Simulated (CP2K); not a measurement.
# CuO in CP2K: the effect of functional

Crystal: CuO.

```
Cu O
1.0
     3.28802    0.00000    0.00000
    -1.64401    2.84751    0.00000
     0.00000    0.00000    5.38502
Cu O
2 2
Direct
  0.66667 0.33333 0.00000
  0.33333 0.66667 0.50000
  0.66667 0.33333 0.62520
  0.33333 0.66667 0.12520
```

Measurements of this composition are mostly on another form, of space group No. 15.

Alike in all runs:

| Quantity | Value |
| --- | --- |
| Program | CP2K 2026.2 |
| Task | band structure |
| Potentials or basis | POTENTIAL_UZH Cu GTH-PBE-q11, O GTH-PBE-q6; TZVP-MOLOPT-PBE-GTH basis |
| Density cutoff | 11565 eV |
| k mesh | 9 × 9 × 5 |
| Occupations | fermi-dirac, width 0.05 eV |
| Spin | no spin polarisation |

```csv
functional,pressure (GPa)
PBE,-7.5
LDA,?
PBEsol,-13.2
WC,-12.8
optB88-vdW,-8.0
RPBE,-4.0
TASK,-13.0
```

Problem. What does the run with functional LDA give?

Solution. Pressure -16.9 GPa.

Caveats: the basis of atomic orbitals isn't converged, which shifts pressures, moduli and gaps; the run has no spin polarisation; the potentials were made for another functional, which shifts forces and pressure (some runs).

Timing: 7 timed runs behind this (inputs of 4 atoms) needed 62 s to 3.2 min of wall time each (median 74 s), on 2 MPI ranks of Arm Neoverse V2. Of these: LDA band structure, 62 s; PBEsol band structure, 70 s; PBE band structure, 74 s; TASK band structure, 3.2 min. This isn't a like-for-like benchmark. The hosts were shared with other jobs, which can slow a run.
